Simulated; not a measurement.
Level of theory: DFT PBE, scalar-relativistic, plane waves, PAW. All cells share a 420 eV cutoff and Γ-centred k meshes spaced about 0.3 Å⁻¹ or finer (0.25 for metals, 2π included). No spin polarisation.

Temperature and zero-point effects are left out.

Two relaxed structures of Mo₃W:

A. Space group P4/mmm (No. 123), tetragonal, a = 4.481 Å, c = 3.163 Å. Around Mo on a site of symmetry 4/mmm lie 8 Mo at 2.74 Å, 2 Mo at 3.16 Å and 4 W at 3.17 Å; around Mo on a site of symmetry mmm lie 4 Mo at 2.74 Å, 4 W at 2.74 Å and 6 Mo at 3.16–3.17 Å; W has 8 Mo at 2.74 Å, 2 W at 3.16 Å and 4 Mo at 3.17 Å.

B. Space group Fm-3m (No. 225), cubic, a = 6.334 Å. Mo on a site of symmetry -43m has 4 Mo at 2.74 Å, 4 W at 2.74 Å and 6 Mo at 3.17 Å; Mo on a site of symmetry m-3m has 8 Mo at 2.74 Å and 6 W at 3.17 Å; W is surrounded by 8 Mo at 2.74 Å and 6 Mo at 3.17 Å.

**Question.** Which placement of the atoms is lower in energy, and by how much?

**Answer.** They are level within the accuracy (1 meV/atom apart, with B the lower in these runs). The two share one framework of sites and differ in which element sits where. A has Mo and W ordered on bcc sites, space group P4/mmm (No. 123), 15.9 Å³/atom and no gap on its mesh; B has the BiF3 (D0_3) type, space group Fm-3m (No. 225), 15.9 Å³/atom and no gap. Counting all near atoms (those within 1.25 times the shortest distance at each site; a plus sign parts nearer from farther groups), A and B both have Mo 8+6, W 8+6. Both come from trial cells of a structure search.

For metals, differences of a few meV/atom aren't resolved. These runs have no spin–orbit coupling, which can matter for W. Trial moments fell under 0.15 μB along the way in P4/mmm and Fm-3m; another start might hold them. Cells relaxed within their symmetry can be saddle points.

Wall-clock times with 4 atoms in the input, where recorded: PBE single point (2 runs), 8.4 to 12 s each; PBE cell relaxation (2 runs), 23 to 61 s each. They ran on one thread of Arm Neoverse V2. Launch command: `dft run input.yaml --threads 1 --pin off --max-ram 2560MiB --backend cpu --events-out ev --progress --plain --runs-dir out`. Each time covers all that its run computed. The hosts were shared, and the program was a development build.
